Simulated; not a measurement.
## Two states of NiPtF$_{6}$

```
Ni F Pt
1.0
     5.10784    0.00000    0.00000
     2.44626    4.45762    0.00000
     0.00000    0.00000   12.78842
Ni F Pt
1 6 1
Direct
  0.57789 0.53690 0.02305
  0.50840 0.23143 0.13992
  0.89764 0.50864 0.13739
  0.25664 0.91355 0.14149
  0.90351 0.20934 0.32046
  0.53693 0.93406 0.30838
  0.22427 0.53937 0.31321
  0.19575 0.25257 0.22947
```

Level: r2SCAN; 500 eV; 4×4×1 (shifted by 0, 0.5, 0 steps) mesh; fermi-dirac occupations (width 0.1 eV); the program, fixed geometry.

State A: Ni1 up (collinear spin). State B: no moments (no spin polarisation).

Problem. Which state is lower, and how do they differ?

Solution. State A is lower by 119.5 meV an atom at zero smearing; in free energy at this smearing B lies +105.4 meV an atom from A.

| state | free energy (meV/atom) | largest moment in a small sphere (μB) | net moment (μB/cell) | gap on mesh (eV) | pressure (GPa) | largest force (eV/Å) |
| --- | --- | --- | --- | --- | --- | --- |
| A | 0.0 | 1.22 | 1.95 | 0.03 (under the smearing) | -2.1 | 6.73 |
| B | 105.4 | 0.00 | 0.00 | metal | -2.3 | 6.34 |

Origin: a slab in vacuum, so it need not be a known compound. Caveats: the exchange-correlation potential is rough where the density is thin; semilocal functionals often miss the gap of such magnets; the k mesh is coarse if the cell is a metal; atoms or cell far from equilibrium; stress is the mean over slab and vacuum.

Run times: of two timed runs behind this (inputs of 8 atoms), the shorter took 2.2 min of wall time and the longer 5.4 min, on one thread (processor not recorded). The program was a development build.
